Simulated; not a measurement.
Level of theory: DFT PBE, scalar-relativistic, plane waves, PAW. The screen uses 420 eV, coarse Γ-centred meshes (up to 0.6 Å⁻¹ on the start cell), Gaussian smearing of 0.15 eV, tolerances of 0.08 eV/Å and 0.8 GPa and 16 steps at most, with the symmetry of each start kept. No spin polarisation. Energies are free energies per atom, good to about 0.1 eV/atom between metallic cells, end volumes are rough, and groups of ends are read at 0.1 Å.

Two trial cells of ZnCd3Se3S, not yet relaxed:

A.

```
Zn Cd Se S
1.0
     4.17000    0.00000    0.00000
     0.00000    4.17000    0.00000
     0.00000    0.00000   11.80000
Zn Cd Se S
1 3 3 1
Direct
  0.00000 0.00000 0.00000
  0.00000 0.00000 0.50000
  0.50000 0.50000 0.75000
  0.50000 0.50000 0.25000
  0.50000 0.00000 0.37500
  0.00000 0.50000 0.62500
  0.50000 0.00000 0.87500
  0.00000 0.50000 0.12500
```

B.

```
Zn Cd Se S
1.0
     5.02722    0.00000    0.00000
    -2.51361    4.35370    0.00000
     0.00000    0.00000    8.95255
Zn Cd Se S
1 3 3 1
Direct
  0.66667 0.33333 0.00000
  0.00000 0.00000 0.00000
  0.33333 0.66667 0.00000
  0.00000 0.00000 0.50000
  0.33333 0.66667 0.27516
  0.33333 0.66667 0.72484
  0.33333 0.66667 0.50000
  0.66667 0.33333 0.50000
```

Question: Compare their energies before and after the relaxation.

Answer: As given, A is lower by 1.39 eV/atom. Relaxed, A is lower by 0.92 eV/atom, so the order holds. A goes from Pmm2 at 25.6 Å³/atom to Pmm2 at 27.2 Å³/atom and gains 0.07 eV/atom. B goes from P-6m2 at 24.5 Å³/atom to P-6m2 at 28.0 Å³/atom and gains 0.54 eV/atom. The closest pair in A goes from Cd–S, Cd–Se and Zn–S at 2.55 Å to Zn–S at 2.43 Å. The closest pair in B goes from Se–Se at 2.01 Å to Cd–Se at 2.57 Å. At the end: counting S or Se atoms around Cd and Zn (for each partner element, those within 1.25 times its shortest distance or 1.15 times the sum of covalent radii, where it is the nearest in units of that sum or under 1.3; the shortest distance is added where it is long for a bond; a slash parts the counts of unlike sites), A has Zn 4, Cd 4 and B has Zn 6 from 3.9 Å, Cd 2/6/6 from 3.9 Å. B holds Se–Se units of three or more atoms (shortest 2.59 Å); in A the shortest Se–Se distance is 4.27 Å.

Of two of the runs behind this (PBE cell relaxation; inputs of 8 atoms), the shorter took 34 s of wall time and the longer 73 s, on one thread of Intel Xeon Platinum 8259CL (Skylake/Cascade Lake). Launch command: `dft run input.yaml --threads 1 --pin off --max-ram 2560MiB --backend cpu --events-out ev --progress --plain --runs-dir out`. The hosts were shared with other jobs. The program was a development build.
